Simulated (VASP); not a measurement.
# Al2P3 (P-4m2) in VASP: a series of runs

Aim: see how the results for Al2P3 move with the level of theory and the settings. Levels: PBE, LDA, vdW-DF. Tasks: relaxation of cell and atoms, single point.

Everything below comes from runs of VASP 6.6.1. Logs are shortened: lines on timing, memory, paths and dates and some standing lists are left out, and cuts for length are marked.

## Step 1: Starting point

The structure is tetragonal, space group P-4m2 (No. 115). The conventional cell has a = 3.488 Å, b = 3.488 Å, c = 6.463 Å, α = 90.00°, β = 90.00°, γ = 90.00°. Al (site symmetry 2mm) is surrounded by 7 P at 2.40 to 2.57 Å. P (site symmetry -4m2) has 4 Al at 2.40 Å as nearest neighbours. P (site symmetry 2mm) has 5 Al at 2.43 to 2.57 Å as nearest neighbours.

The cell was built by a generator and needn't be a form met in nature.

## Step 2: Relaxation of cell and atoms, PBE

Input file INCAR:

```
ALGO = Normal
EDIFF = 1E-6
EDIFFG = -0.02
ENCUT = 600
GGA = PE
IBRION = 2
ISIF = 3
ISMEAR = 0
LASPH = T
LCHARG = F
LREAL = F
LWAVE = F
NELM = 80
NSW = 40
PREC = Accurate
SIGMA = 0.05
```

Input file KPOINTS:

```
k-points
0
Gamma
  8 8 4
```

Input file POSCAR:

```
Al2P3
1.0
    3.4877536800      0.0000000000      0.0000000000
    0.0000000000      3.4877536800      0.0000000000
    0.0000000000      0.0000000000      6.4630497400
Al P
2 3
Direct
    0.5000000000      0.0000000000      0.2560060200
    0.0000000000      0.5000000000      0.7439939800
    0.0000000000      0.0000000000      0.0000000000
    0.5000000000      0.0000000000      0.6316150300
    0.0000000000      0.5000000000      0.3683849700
```

Potentials or basis: VASP PAW PBE potentials, release 64 (Al, P).

The run is started by

```console
$ cat potpaw_PBE.64/Al/POTCAR potpaw_PBE.64/P/POTCAR > POTCAR
$ mpirun -np 1 vasp_std > vasp.out
```

OUTCAR:

```text
EDIFF = 1E-6
   EDIFFG = -0.02
   ENCUT = 600
   GGA = PE
   IBRION = 2
   ISIF = 3
   ISMEAR = 0
   LASPH = T
   LREAL = F
   NELM = 80
   NSW = 40
   PREC = Accurate

 ion  position               nearest neighbor table
   1  0.500  0.000  0.256-   3 2.40   3 2.40   4 2.43   5 2.57   5 2.57   5 2.57   5 2.57
   2  0.000  0.500  0.744-   3 2.40   3 2.40   5 2.43   4 2.57   4 2.57   4 2.57   4 2.57
   3  0.000  0.000  0.000-   1 2.40   2 2.40   2 2.40   1 2.40   4 2.95   5 2.95   5 2.95   4 2.95

   4  0.500  0.000  0.632-   1 2.43   2 2.57   2 2.57   2 2.57   2 2.57   3 2.95   3 2.95
   5  0.000  0.500  0.368-   2 2.43   1 2.57   1 2.57   1 2.57   1 2.57   3 2.95   3 2.95

  LATTYP: Found a simple tetragonal cell.
 ALAT       =     3.4877536800
 C/A-ratio  =     1.8530694347

  Lattice vectors:

 A1 = (   3.4877536800,   0.0000000000,   0.0000000000)
 A2 = (   0.0000000000,   3.4877536800,   0.0000000000)
 A3 = (   0.0000000000,   0.0000000000,   6.4630497400)

Analysis of symmetry for initial positions (statically):
=====================================================================
 Subroutine PRICEL returns:
 Original cell was already a primitive cell.

 Routine SETGRP: Setting up the symmetry group for a
 simple tetragonal supercell.

 Subroutine GETGRP returns: Found  8 space group operations
 (whereof  8 operations were pure point group operations)
 out of a pool of 16 trial point group operations.

The static configuration has the point symmetry D_2d.

Analysis of symmetry for dynamics (positions and initial velocities):
=====================================================================
 Subroutine PRICEL returns:
 Original cell was already a primitive cell.

 Routine SETGRP: Setting up the symmetry group for a
 simple tetragonal supercell.

 Subroutine GETGRP returns: Found  8 space group operations
 (whereof  8 operations were pure point group operations)
 out of a pool of 16 trial point group operations.

The dynamic configuration has the point symmetry D_2d.

 Subroutine INISYM returns: Found  8 space group operations
 (whereof  8 operations are pure point group operations),
 and found     1 'primitive' translations

----------------------------------------------------------------------------------------

                                     Primitive cell

  volume of cell :      78.6193

  direct lattice vectors                    reciprocal lattice vectors
     3.487753680  0.000000000  0.000000000     0.286717495  0.000000000  0.000000000
     0.000000000  3.487753680  0.000000000     0.000000000  0.286717495  0.000000000
     0.000000000  0.000000000  6.463049740     0.000000000  0.000000000  0.154725716

  length of vectors
     3.487753680  3.487753680  6.463049740     0.286717495  0.286717495  0.154725716

  position of ions in fractional coordinates (direct lattice)
     0.500000000  0.000000000  0.256006020
     0.000000000  0.500000000  0.743993980
     0.000000000  0.000000000  0.000000000
     0.500000000  0.000000000  0.631615030
     0.000000000  0.500000000  0.368384970

  ion indices of the primitive-cell ions
   primitive index   ion index
                 1           1
                 2           2
                 3           3
                 4           4
                 5           5

----------------------------------------------------------------------------------------

 KPOINTS: k-points

Automatic generation of k-mesh.
 Grid dimensions read from file:
 generate k-points for:    8    8    4

 Generating k-lattice:

  Cartesian coordinates                     Fractional coordinates (reciprocal lattice)
     0.035839687  0.000000000  0.000000000     0.125000000  0.000000000  0.000000000
     0.000000000  0.035839687  0.000000000     0.000000000  0.125000000  0.000000000
     0.000000000  0.000000000  0.038681429     0.000000000  0.000000000  0.250000000

  Length of vectors
     0.035839687  0.035839687  0.038681429

  Shift w.r.t. Gamma in fractional coordinates (k-lattice)
     0.000000000  0.000000000  0.000000000

 Subroutine IBZKPT returns following result:
 ===========================================

 Found     45 irreducible k-points:

 Following reciprocal coordinates:
            Coordinates               Weight
  0.000000  0.000000  0.000000      1.000000
  0.125000  0.000000  0.000000      4.000000
  0.250000  0.000000  0.000000      4.000000
  0.375000  0.000000  0.000000      4.000000
  0.500000  0.000000  0.000000      2.000000
  0.125000  0.125000  0.000000      4.000000
[... 16 lines left out ...]
  0.375000  0.125000  0.250000     16.000000
  0.500000  0.125000  0.250000      8.000000
 [... further k-points ...]
   k-points           NKPTS =     45   k-points in BZ     NKDIM =     45   number of bands    NBANDS=     14
   number of dos      NEDOS =    301   number of ions     NIONS =      5
   total plane-waves  NPLWV =  42336
   dimension x,y,z NGX =    28 NGY =   28 NGZ =   54
   dimension x,y,z NGXF=    56 NGYF=   56 NGZF=  108
   ions per type =               2   3
   NGX,Y,Z   is equivalent  to a cutoff of  13.35, 13.35, 13.89 a.u.
   NGXF,Y,Z  is equivalent  to a cutoff of  26.69, 26.69, 27.78 a.u.
 SYSTEM =  unknown system
   PREC   = accura    normal or accurate (medium, high low for compatibility)
   ISTART =      0    job   : 0-new  1-cont  2-samecut
   ICHARG =      2    charge: 1-file 2-atom 10-const
   ISPIN  =      1    spin polarized calculation?
   LNONCOLLINEAR =      F non collinear calculations
   LSORBIT =      F    spin-orbit coupling
   LASPH  =      T    aspherical Exc in radial PAW
   ENCUT  =  600.0 eV  44.10 Ry    6.64 a.u.   6.97  6.97 12.91*2*pi/ulx,y,z
   NELM   =     80;   NELMIN=  2; NELMDL= -5     # of ELM steps
   EDIFF  = 0.1E-05   stopping-criterion for ELM
   LREAL  =      F    real-space projection
   EDIFFG = -.2E-01   stopping-criterion for IOM
   NSW    =     40    number of steps for IOM
   IBRION =      2    ionic relax: 0-MD 1-quasi-New 2-CG
   NFREE  =      1    steps in history (QN), initial steepest desc. (CG)
   ISIF   =      3    stress and relaxation
   ISYM   =      2    0-nonsym 1-usesym 2-fastsym
   POTIM  = 0.5000    time-step for ionic-motion
   TEBEG  =    0.0;   TEEND  =   0.0 temperature during run
   PSTRESS=    0.0 pullay stress
   NELECT =      21.0000    total number of electrons
   NUPDOWN=      -1.0000    fix difference up-down
   EMIN   =  10.00;   EMAX   =-10.00  energy-range for DOS
   EFERMI =   0.00;   METHOD = LEGACY
   ISMEAR =     0;   SIGMA  =   0.05  broadening in eV -4-tet -1-fermi 0-gaus
   EFERMI_NEDOS =   21; number of points for ismear=-14 and -15
   IALGO  =     38    algorithm
   IMIX   =      4    mixing-type and parameters
     AMIX     =   0.40;   BMIX     =  1.00
     AMIX_MAG =   1.60;   BMIX_MAG =  1.00
  volume/ion in A,a.u.               =      15.72       106.11
  Fermi-wavevector in a.u.,A,eV,Ry     =   1.054318  1.992372 15.124047  1.111586
  Thomas-Fermi vector in A             =   2.189473
   LORBIT       =      0    0 simple, 1 ext, 2 COOP (PROOUT), +10 PAW based schemes
   GGA     = PE    functional components
   LHFCALC =     F    Hartree Fock is set to
   AEXX    =    0.0000 exact exchange contribution
   IVDW    =     0    specifies the selected vdW correction
   LEPSILON=     F    determine dielectric tensor
   LRPA    =     F    only Hartree local field effects (RPA)
 conjugate gradient relaxation of ions
 non-spin polarized calculation
 Gauss-broadening in eV      SIGMA  =   0.05
  energy-cutoff  :      600.00
  volume of cell :       78.62
 maximum number of plane-waves:      2648
 NGX is ok and might be reduce to    28
   NGX = 13   NGY = 13   NGZ = 25

--------------------------------------- Ionic step        1  -------------------------------------------

 number of electron      20.9999998 magnetization

 Free energy of the ion-electron system (eV)
  ---------------------------------------------------
  ext. energy  EPLUGINS =         0.00000000
  ---------------------------------------------------
  free energy    TOTEN  =       -23.26675631 eV

  energy without entropy =      -23.26510327  energy(sigma->0) =      -23.26592979

------------------------ aborting loop because EDIFF is reached ----------------------------------------

  FORCE on cell =-STRESS in cart. coord.  units (eV):
  Direction    XX          YY          ZZ          XY          YZ          ZX
  --------------------------------------------------------------------------------------
  -------------------------------------------------------------------------------------
  Total        3.5654098      3.5654098      4.0005276      0.0000000      0.0000000      0.0000000
  in kB       72.6592520     72.6592520     81.5264895      0.0000000      0.0000000      0.0000000
  external PRESSURE =      75.6149979 kB  Pullay stress =       0.0000000 kB
[... 98 lines left out ...]
  FREE ENERGIE OF THE ION-ELECTRON SYSTEM (eV)
  ---------------------------------------------------
  free  energy   TOTEN  =       -23.4050556628 eV

  energy  without entropy=      -23.4035519930  energy(sigma->0) =      -23.40430383

[... ionic steps 4 to 15 ...]

--------------------------------------- Ionic step       16  -------------------------------------------

 number of electron      21.0000001 magnetization

------------------------ aborting loop because EDIFF is reached ----------------------------------------
[... 73 lines left out ...]
--------------------------------------- Ionic step       18  -------------------------------------------

 number of electron      21.0000001 magnetization

 Free energy of the ion-electron system (eV)
  ---------------------------------------------------
  ext. energy  EPLUGINS =         0.00000000
  ---------------------------------------------------
  free energy    TOTEN  =       -23.51528354 eV

  energy without entropy =      -23.51265646  energy(sigma->0) =      -23.51397000

 E-fermi :   7.3859     XC(G=0): -10.3198

 val. band max:        7.3810645862   @ k =   0.1250   0.0000   0.5000
 cond. band min:       7.4166053700   @ k =   0.5000   0.0000   0.5000
 fundamental gap:      0.0355407839
 Fermi energy:         7.3859238059

 k-point     1 :       0.0000    0.0000    0.0000
  band No.  band energies     occupation
      1      -6.3727      2.00000
      2      -3.7752      2.00000
      3      -2.9848      2.00000
      4       3.5906      2.00000
      5       4.2564      2.00000
      6       4.2564      2.00000
      7       5.1161      2.00000
      8       6.4484      2.00000
      9       6.4484      2.00000
     10       7.2881      1.99434
     11       7.5746      0.00000
     12       7.5746      0.00000
     13       8.6729      0.00000
     14       8.8232      0.00000
[... 377 lines left out ...]
      1      -4.3959      2.00000
      2      -3.3935      2.00000
      3      -2.4678      2.00000
      4       0.3280      2.00000
      5       1.0423      2.00000
      6       3.3336      2.00000
      7       4.3873      2.00000
      8       5.3539      2.00000
      9       5.5524      2.00000
     10       6.8796      2.00000
     11       6.9188      2.00000
     12       8.6577      0.00000
     13       9.7458      0.00000
     14      10.6210      0.00000

 [... further k-points ...]

------------------------ aborting loop because EDIFF is reached ----------------------------------------

  FORCE on cell =-STRESS in cart. coord.  units (eV):
  Direction    XX          YY          ZZ          XY          YZ          ZX
  --------------------------------------------------------------------------------------
  -------------------------------------------------------------------------------------
  Total       -0.0374502     -0.0374502     -0.0870829      0.0000000      0.0000000      0.0000000
  in kB       -0.7126966     -0.7126966     -1.6572309      0.0000000      0.0000000      0.0000000
  external PRESSURE =      -1.0275414 kB  Pullay stress =       0.0000000 kB
[... 20 lines left out ...]
  FREE ENERGIE OF THE ION-ELECTRON SYSTEM (eV)
  ---------------------------------------------------
  free  energy   TOTEN  =       -23.5152835367 eV

  energy  without entropy=      -23.5126564645  energy(sigma->0) =      -23.51397000

 reached required accuracy - stopping structural energy minimisation
```

Run time: 4.2 min. Hardware: 1 thread of AMD EPYC 9R45 (Zen 5), shared host; peak memory 0.19 GiB.

What came out:

```
Free energy                            : -23.5153 eV
Relaxed volume                         : 16.84 Å³/atom
Relaxed cell                           : a = 3.579 Å, b = 3.579 Å, c = 6.573 Å, α = 90.00°, β = 90.00°, γ = 90.00°
Space group after relaxing (to 0.05 Å) : P-4m2 (No. 115)
Energy gained by relaxing              : 49.7 meV/atom
Ionic steps                            : 18
Pressure after relaxing                : -0.1 GPa
Largest force after relaxing           : 0.017 eV/Å
Band gap on the k mesh                 : none (metal or under the smearing width)
```

Forces in eV/Å, atoms in the order of the input:
```
Al   0.000  0.000 -0.017
Al   0.000  0.000  0.017
P    0.000  0.000  0.000
P    0.000  0.000  0.003
P    0.000  0.000 -0.003
```

The path:
```
step  energy change (eV)  largest force (eV/Å)  pressure (GPa)  volume (Å³)
   1              0.0000                0.4454            7.56        78.62
   2             -0.1117                0.2252           -3.06        87.37
   3             -0.1383                0.2723           -0.21        84.52
   4             -0.1507                0.2774           -0.22        84.55
   5             -0.1800                0.2509           -0.20        84.60
   6             -0.2000                0.1683           -0.04        84.66
   7             -0.2112                0.1207           -0.16        84.65
   8             -0.2333                0.1466           -0.39        84.61
   9             -0.1961                0.5222           -0.56        84.53
  10             -0.2354                0.1645           -0.45        84.60
  11             -0.2440                0.1023            0.19        83.98
  12             -0.2459                0.0596            0.65        83.55
  13             -0.2481                0.0293           -0.21        84.30
  14             -0.2482                0.0337           -0.08        84.18
  15             -0.2483                0.0216           -0.02        84.12
  16             -0.2484                0.0248            0.06        84.04
  17             -0.2485                0.0213           -0.01        84.11
  18             -0.2485                0.0170           -0.10        84.19
```

Final structure:
```cif
data_structure
_symmetry_space_group_name_H-M 'P 1'
_symmetry_Int_Tables_number 1
_cell_length_a 3.5788
_cell_length_b 3.5788
_cell_length_c 6.5733
_cell_angle_alpha 90.000
_cell_angle_beta 90.000
_cell_angle_gamma 90.000
_cell_volume 84.19
loop_
_atom_site_label
_atom_site_type_symbol
_atom_site_fract_x
_atom_site_fract_y
_atom_site_fract_z
_atom_site_occupancy
Al1 Al 0.50000 0.00000 0.28248 1
Al2 Al 0.00000 0.50000 0.71752 1
P1 P 0.00000 0.00000 0.00000 1
P2 P 0.50000 0.00000 0.66608 1
P3 P 0.00000 0.50000 0.33392 1
```

Levels at points of the mesh, in eV from the Fermi level:
| k point | band 8 | band 9 | band 10 | band 11 | band 12 | band 13 |
| --- | --- | --- | --- | --- | --- | --- |
| (0.00, 0.00, 0.00) | -0.94 | -0.94 | -0.10 | 0.19 | 0.19 | 1.29 |
| (0.50, 0.00, 0.00) | -0.68 | -0.56 | -0.08 | 0.38 | 0.64 | 2.85 |
| (0.50, 0.50, 0.00) | -4.35 | -3.75 | -3.75 | -3.68 | 1.54 | 1.81 |
| (0.00, 0.00, 0.50) | -2.29 | -1.89 | -0.74 | 1.59 | 1.59 | 1.75 |
| (0.50, 0.00, 0.50) | -2.08 | -1.52 | -0.65 | 0.03 | 1.71 | 2.90 |
| (0.50, 0.50, 0.50) | -4.03 | -2.38 | -1.19 | -1.19 | -1.03 | 0.33 |

## Step 3: Relaxation of cell and atoms, LDA

Input file INCAR:

```
PREC = Accurate
ENCUT = 600
EDIFF = 1E-6
ISMEAR = 0
SIGMA = 0.05
LREAL = False
LASPH = True
NELM = 60
ALGO = Fast
ISIF = 3
LWAVE = False
LCHARG = False
IBRION = 2
NSW = 60
EDIFFG = -0.01
```

Input file KPOINTS:

```
regular mesh
0
Gamma
  8 8 4
```

POSCAR is that of step 2.

Potentials or basis: VASP PAW LDA potentials, release 64 (Al, P).

The run is started by

```console
$ cat potpaw_LDA.64/Al/POTCAR potpaw_LDA.64/P/POTCAR > POTCAR
$ mpirun -np 1 vasp_std > vasp.out
```

It took 3 min on 1 thread of AMD EPYC 9R45 (Zen 5), shared host; peak memory 0.17 GiB.

The run converged. Its results:

```
Free energy                            : -26.5938 eV
Relaxed volume                         : 16.10 Å³/atom
Relaxed cell                           : a = 3.523 Å, b = 3.523 Å, c = 6.486 Å, α = 90.00°, β = 90.00°, γ = 90.00°
Space group after relaxing (to 0.05 Å) : P-4m2 (No. 115)
Energy gained by relaxing              : 29.1 meV/atom
Ionic steps                            : 13
Pressure after relaxing                : 0.0 GPa
Largest force after relaxing           : 0.005 eV/Å
Band gap on the k mesh                 : none (metal or under the smearing width)
```

Forces on the atoms (eV/Å):
```
Al   0.000  0.000  0.003
Al   0.000  0.000 -0.003
P    0.000  0.000  0.000
P    0.000  0.000  0.005
P    0.000  0.000 -0.005
```

The path:
```
step  energy change (eV)  largest force (eV/Å)  pressure (GPa)  volume (Å³)
   1              0.0000                0.3990            3.04        78.62
   2             -0.0290                0.2732           -1.55        82.06
   3             -0.0314                0.2979           -0.61        81.30
   4             -0.0461                0.2852           -0.59        81.24
   5             -0.0845                0.2057           -0.47        81.07
   6             -0.1238                0.2435           -0.06        80.71
   7             -0.1425                0.1074            0.03        80.48
   8             -0.1448                0.0481            0.15        80.36
   9             -0.1448                0.0536            0.14        80.37
  10             -0.1453                0.0136           -0.22        80.70
  11             -0.1454                0.0121           -0.13        80.60
  12             -0.1453                0.0183            0.18        80.37
  13             -0.1454                0.0052            0.00        80.51
```

Final structure:
```
Al P
1.0
     3.52314    0.00000    0.00000
     0.00000    3.52314    0.00000
     0.00000    0.00000    6.48621
Al P
2 3
Direct
  0.50000 0.00000 0.28138
  0.00000 0.50000 0.71862
  0.00000 0.00000 0.00000
  0.50000 0.00000 0.66542
  0.00000 0.50000 0.33458
```

Levels at points of the mesh, in eV from the Fermi level:
```tsv
k point	band 7	band 8	band 9	band 10	band 11	band 12	band 13	band 14
(0.00, 0.00, 0.00)	-2.27	-0.95	-0.95	-0.14	0.19	0.19	1.29	1.30
(0.50, 0.00, 0.00)	-1.74	-0.68	-0.55	-0.01	0.39	0.68	2.84	3.63
(0.50, 0.50, 0.00)	-4.50	-4.50	-3.87	-3.87	-3.83	1.25	1.85	3.81
(0.00, 0.00, 0.50)	-2.35	-2.35	-1.83	-0.68	1.65	1.69	1.69	1.77
(0.50, 0.00, 0.50)	-2.78	-2.21	-1.55	-0.65	0.04	1.75	2.92	3.05
(0.50, 0.50, 0.50)	-5.64	-4.22	-2.42	-1.25	-1.25	-1.16	0.35	0.35
```

(Continued in part 2 of 2.)
